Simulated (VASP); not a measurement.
# CoSn: Hubbard U by linear response

CoSn, P6/mmm (no. 191), 12 atoms in the cell. PBE, linear-response Hubbard U; PAW potentials Co, Sn_d (PBE set).

Shifted element: Co; Shifted shell (l): 2; Cell repeated: 1 × 1 × 2; Shifts (eV): -0.2, 0.2; Shifts on single spins too: yes.

## Input

INCAR.step1:
```
SYSTEM = CoSn
PREC     = Accurate       ! precision mode
ENCUT    = 450            ! plane-wave cutoff, eV
EDIFF    = 1E-7           ! SCF threshold, eV
NELM     = 200            ! most SCF steps
ALGO     = Normal         ! electronic algorithm
ISMEAR   = 1              ! smearing method
SIGMA    = 0.1            ! smearing width, eV
LREAL    = .False.        ! projectors in reciprocal space
LASPH    = .True.         ! aspherical terms in the spheres
LMAXMIX  = 4              ! l up to which the mixer works
LORBIT   = 11             ! projections on sites
LWAVE    = .True.         ! write WAVECAR
LCHARG   = .True.         ! write CHGCAR
GGA      = PE             ! functional
ISPIN    = 2              ! spin polarisation
MAGMOM   = 2.5 2.5 2.5 2.5 2.5 2.5 0 0 0 0 0 0 ! initial moments
AMIX     = 0.2          
BMIX     = 1E-4         
AMIX_MAG = 0.8          
BMIX_MAG = 1E-4          
```

INCAR.step2, as INCAR.step1 but for:
```
- LWAVE = .True.
- LCHARG = .True.
+ LWAVE = .False.
+ LCHARG = .False.
+ LDAU = .True.
+ LDAUTYPE = 3
+ LDAUL = 2 -1 -1
+ LDAUU = -0.2 0 0
+ LDAUJ = -0.2 0 0
+ LDAUPRINT = 1
+ ISTART = 1
+ ICHARG = 11
```

INCAR.step3, as INCAR.step2 but for:
```
- ICHARG = 11
+ ICHARG = 1
```

INCAR.step4, as INCAR.step3 but for:
```
- LDAUU = -0.2 0 0
- LDAUJ = -0.2 0 0
- ICHARG = 1
+ LDAUU = 0.2 0 0
+ LDAUJ = 0.2 0 0
+ ICHARG = 11
```

INCAR.step5, as INCAR.step4 but for:
```
- ICHARG = 11
+ ICHARG = 1
```

INCAR.step6, as INCAR.step5 but for:
```
- LDAUU = 0.2 0 0
- LDAUJ = 0.2 0 0
- ICHARG = 1
+ LDAUU = -0.2 0 0
+ LDAUJ = 0 0 0
+ ICHARG = 11
```

INCAR.step7, as INCAR.step6 but for:
```
- ICHARG = 11
+ ICHARG = 1
```

INCAR.step8, as INCAR.step7 but for:
```
- LDAUU = -0.2 0 0
- ICHARG = 1
+ LDAUU = 0.2 0 0
+ ICHARG = 11
```

INCAR.step9, as INCAR.step8 but for:
```
- ICHARG = 11
+ ICHARG = 1
```

INCAR.step10, as INCAR.step9 but for:
```
- LDAUU = 0.2 0 0
- LDAUJ = 0 0 0
- ICHARG = 1
+ LDAUU = 0 0 0
+ LDAUJ = -0.2 0 0
+ ICHARG = 11
```

INCAR.step11, as INCAR.step10 but for:
```
- ICHARG = 11
+ ICHARG = 1
```

INCAR.step12, as INCAR.step11 but for:
```
- LDAUJ = -0.2 0 0
- ICHARG = 1
+ LDAUJ = 0.2 0 0
+ ICHARG = 11
```

INCAR.step13, as INCAR.step12 but for:
```
- ICHARG = 11
+ ICHARG = 1
```

KPOINTS:
```
k-points
0
Gamma
  6 6 4
```

POSCAR:
```
CoSn
1.0
    5.2460399276      0.0000000000      0.0000000000
   -2.6230199638      4.5432038466      0.0000000000
    0.0000000000      0.0000000000      8.3751806000
Co Co Sn
1 5 6
Direct
    0.5000000000      0.0000000000      0.0000000000
    0.5000000000      0.0000000000      0.5000000000
    0.5000000000      0.5000000000      0.0000000000
    0.5000000000      0.5000000000      0.5000000000
    0.0000000000      0.5000000000      0.0000000000
    0.0000000000      0.5000000000      0.5000000000
    0.0000000000      0.0000000000      0.0000000000
    0.0000000000      0.0000000000      0.5000000000
    0.3333333333      0.6666666667      0.2500000000
    0.3333333333      0.6666666667      0.7500000000
    0.6666666667      0.3333333333      0.2500000000
    0.6666666667      0.3333333333      0.7500000000
```

Commands (each step's output is kept before the next begins):
```
cat potpaw_PBE.64/Co/POTCAR potpaw_PBE.64/Co/POTCAR potpaw_PBE.64/Sn_d/POTCAR > POTCAR
cp INCAR.step1 INCAR
mpirun -np 4 vasp_std > vasp.out
cp CHGCAR CHGCAR.0
cp WAVECAR WAVECAR.0
cp INCAR.step2 INCAR
mpirun -np 4 vasp_std > vasp.out
cp CHGCAR.0 CHGCAR
cp WAVECAR.0 WAVECAR
cp INCAR.step3 INCAR
mpirun -np 4 vasp_std > vasp.out
cp CHGCAR.0 CHGCAR
cp WAVECAR.0 WAVECAR
cp INCAR.step4 INCAR
mpirun -np 4 vasp_std > vasp.out
cp CHGCAR.0 CHGCAR
cp WAVECAR.0 WAVECAR
cp INCAR.step5 INCAR
mpirun -np 4 vasp_std > vasp.out
cp CHGCAR.0 CHGCAR
cp WAVECAR.0 WAVECAR
cp INCAR.step6 INCAR
mpirun -np 4 vasp_std > vasp.out
cp CHGCAR.0 CHGCAR
cp WAVECAR.0 WAVECAR
cp INCAR.step7 INCAR
mpirun -np 4 vasp_std > vasp.out
cp CHGCAR.0 CHGCAR
cp WAVECAR.0 WAVECAR
cp INCAR.step8 INCAR
mpirun -np 4 vasp_std > vasp.out
cp CHGCAR.0 CHGCAR
cp WAVECAR.0 WAVECAR
cp INCAR.step9 INCAR
mpirun -np 4 vasp_std > vasp.out
cp CHGCAR.0 CHGCAR
cp WAVECAR.0 WAVECAR
cp INCAR.step10 INCAR
mpirun -np 4 vasp_std > vasp.out
cp CHGCAR.0 CHGCAR
cp WAVECAR.0 WAVECAR
cp INCAR.step11 INCAR
mpirun -np 4 vasp_std > vasp.out
cp CHGCAR.0 CHGCAR
cp WAVECAR.0 WAVECAR
cp INCAR.step12 INCAR
mpirun -np 4 vasp_std > vasp.out
cp CHGCAR.0 CHGCAR
cp WAVECAR.0 WAVECAR
cp INCAR.step13 INCAR
mpirun -np 4 vasp_std > vasp.out
```

## Result

- U (eV): 5.2
- U from spin-resolved response (eV): 5.2
- J from spin-resolved response (eV): 0.6
- Bare response (electrons/eV): 1.107
- Relaxed response (electrons/eV): 0.165

Electrons in the shifted shell, density kept fixed:

| Shift (eV) | Electrons |
|---|---|
| -0.20 | 7.248 |
| 0.00 | 7.486 |
| 0.20 | 7.691 |

Electrons in the shifted shell, density relaxed:

| Shift (eV) | Electrons |
|---|---|
| -0.20 | 7.453 |
| 0.00 | 7.486 |
| 0.20 | 7.519 |

Limits: The slopes are limited by the printed digits (0.001 electrons) and by how far each density was converged; images of the shifted atom lie 5.2 Å apart, and larger cells weren't run; one step of the last printed digit moves U by about 0.1 eV.

VASP 6.6.1 took 2464 s on 4 cores (AMD EPYC 9R45 (Zen 5)), a shared host.
